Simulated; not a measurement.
**GaOs3: before and after**

Method: DFT PBE, scalar-relativistic, plane waves, PAW. All cells share a 420 eV cutoff and Γ-centred k meshes spaced at most 0.3 Å⁻¹ (0.19 for metals, 2π included).

The start was the Cu3Au (L1_2) type (Pm-3m, No. 221), relaxed within its symmetry. A cell of 8 atoms (2 times the primitive one) was then disturbed at random, relaxed without symmetry and relaxed once more on a fine mesh. The k mesh leaves about 4 meV/atom of noise in metals. Spin–orbit coupling is left out.

Before:

Space group Pm-3m (No. 221). a = 3.873 Å, b = 3.873 Å, c = 3.873 Å, α = 90.00°, β = 90.00°, γ = 90.00°
```csv
atom,site,symmetry,x,y,z
Ga,1a,m-3m,0.0000,0.0000,0.0000
Os,3c,4/mm.m,0.0000,0.5000,0.5000
```

After:

```cif
data_structure
_symmetry_space_group_name_H-M 'P-4m2'
_symmetry_Int_Tables_number 115
_cell_length_a 3.8962
_cell_length_b 3.8962
_cell_length_c 3.8904
_cell_angle_alpha 90.000
_cell_angle_beta 90.000
_cell_angle_gamma 90.000
_cell_volume 59.06
loop_
_atom_site_label
_atom_site_type_symbol
_atom_site_symmetry_multiplicity
_atom_site_Wyckoff_symbol
_atom_site_fract_x
_atom_site_fract_y
_atom_site_fract_z
_atom_site_occupancy
Ga1 Ga 1 c 0.50000 0.50000 0.50000 1
Os1 Os 1 d 0.00000 0.00000 0.50000 1
Os2 Os 2 g 0.00000 0.50000 0.93831 1
```

Question: Is this a distortion of the same structure or a reconstruction, and what lowers the energy?

Answer: A distortion: the Ga–Os network is kept, and Pm-3m (No. 221) becomes P-4m2 (No. 115). Every pair keeps its number of contacts, so the gain comes from tilts, shifts or shear.

Question: What does it gain?

Answer: 28 meV/atom, with the volume going from 14.53 to 14.76 Å³/atom. Against the elements the energy goes from 0.50 to 0.47 eV/atom, so the compound stays hypothetical.

Cost: 4 runs of about 33 core-minutes in all, on Arm Neoverse N1 (shared hosts).